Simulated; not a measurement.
Theory: DFT PBE, scalar-relativistic, plane waves, PAW. All cells share a 420 eV cutoff and Γ-centred k meshes spaced at most about 0.3 Å⁻¹ (about 0.25 or finer for metals, 2π included). Collinear spin in cells that started with moments and kept them past the coarse steps, no spin elsewhere.

Each of these unrelaxed guesses is relaxed in cell and atoms within its symmetry. A guess keeps its type if space group and coordination stay and the shape of the cell changes little (axis ratios within about 15 %, angles within 6°); the volume may change.

1. SrGe2Mo2

```
CELL_PARAMETERS angstrom
3.07181 -3.08278 0.00000
3.07181 3.08278 0.00000
0.00000 0.00000 6.19813
ATOMIC_POSITIONS crystal
Sr 0.50000 0.50000 0.50000
Ge 0.64711 0.35289 0.00000
Ge 0.35289 0.64711 0.00000
Mo 0.00000 0.00000 0.00000
Mo 0.00000 0.00000 0.50000
```

2. MnB3Ir (collinear spin from parallel moments)

```
CELL_PARAMETERS angstrom
3.82436 0.00000 0.00000
-1.91218 3.31200 0.00000
0.00000 0.00000 4.64879
ATOMIC_POSITIONS crystal
Mn 0.00000 0.00000 0.00000
B 0.50000 0.00000 0.00000
B 0.00000 0.50000 0.00000
B 0.50000 0.50000 0.00000
Ir 0.00000 0.00000 0.50000
```

3. MnB3Ir (collinear spin from parallel moments)

```
CELL_PARAMETERS angstrom
3.76976 0.00000 0.00000
0.00000 3.76976 0.00000
0.00000 0.00000 3.76976
ATOMIC_POSITIONS crystal
Mn 0.00000 0.00000 0.00000
B 0.00000 0.50000 0.50000
B 0.50000 0.50000 0.00000
B 0.50000 0.00000 0.50000
Ir 0.50000 0.50000 0.50000
```

4. In2As

```
CELL_PARAMETERS angstrom
5.35935 0.00000 0.00000
0.00000 5.35935 0.00000
0.00000 0.00000 5.51820
ATOMIC_POSITIONS crystal
In 0.36657 0.36657 0.00000
In 0.63343 0.63343 0.00000
In 0.86657 0.13343 0.50000
In 0.13343 0.86657 0.50000
As 0.00000 0.00000 0.00000
As 0.50000 0.50000 0.50000
```

5. MoW2

```
CELL_PARAMETERS angstrom
3.75123 0.00000 0.00000
-1.87561 3.24866 0.00000
0.00000 0.00000 4.72103
ATOMIC_POSITIONS crystal
Mo 0.00000 0.00000 0.00000
W 0.33333 0.66667 0.40600
W 0.66667 0.33333 0.59400
```

6. Sn3As

```
CELL_PARAMETERS angstrom
6.58901 0.00000 0.00000
-3.29451 5.70625 0.00000
0.00000 0.00000 5.37810
ATOMIC_POSITIONS crystal
Sn 0.32987 0.16493 0.75000
Sn 0.83507 0.16493 0.75000
Sn 0.83507 0.67013 0.75000
Sn 0.67013 0.83507 0.25000
Sn 0.16493 0.83507 0.25000
Sn 0.16493 0.32987 0.25000
As 0.66667 0.33333 0.25000
As 0.33333 0.66667 0.75000
```

Q: Which guesses survive the relaxation?

A: Guesses 2, 3 and 6 keep their type. Symmetry leaves only the cell edge free in guess 3, so these can't change.

```csv
guess,kept,start group,end group,V start (Å³/atom),V end,"b/a and c/a, end over start",nearest neighbours start,nearest neighbours end
1,no,Cmmm,Cmmm,23.5,25.1,"1.55, 0.79","Ge 1, Mo 2/6, Sr 8","Ge 1, Mo 2/4, Sr 6"
2,yes,P6/mmm,P6/mmm,11.8,12.1,"1.00, 0.96","B 6, Ir 2, Mn 6","B 6, Ir 2, Mn 6"
3,yes,Pm-3m,Pm-3m,10.7,13.6,"1.00, 1.00","B 2, Ir 6, Mn 12","B 2, Ir 6, Mn 12"
4,no,P4_2/mnm,P4_2/mnm,26.4,31.8,"1.00, 0.63","As 6, In 1","As 6, In 3"
5,no,P-3m1,P-3m1,19.2,16.0,"1.00, 0.49","Mo 6, W 3","Mo 8, W 8"
6,yes,P6_3/mmc,P6_3/mmc,25.3,25.7,"1.00, 0.99","As 12, Sn 12","As 12, Sn 12"
```

Neighbours count within 15 % of an atom's shortest distance; end groups are read at 0.02 Å (0.05 Å in metals).

These runs have no spin–orbit coupling, which can matter for Ir and W. Another magnetic order may lie lower. Trial moments died out on the coarse mesh in MnB3Ir P6/mmm; another magnetic start might hold. Cells relaxed within their symmetry can be saddle points.

In counts of neighbours, a slash parts the counts of unlike sites.

Wall times, where recorded: PBE single point (5 atoms), 4.3 s; PBE cell relaxation (6 runs, 3 to 8 atoms), 17 s to 4.1 min each. They ran on one thread of various Arm Neoverse and Intel Xeon processors. Launch command: `dft run input.yaml --threads 1 --pin off --max-ram 2560MiB --backend cpu --events-out ev --progress --plain --runs-dir out`. Each time covers all that its run computed. The hosts were shared, so the times are rough. The program was a development build.
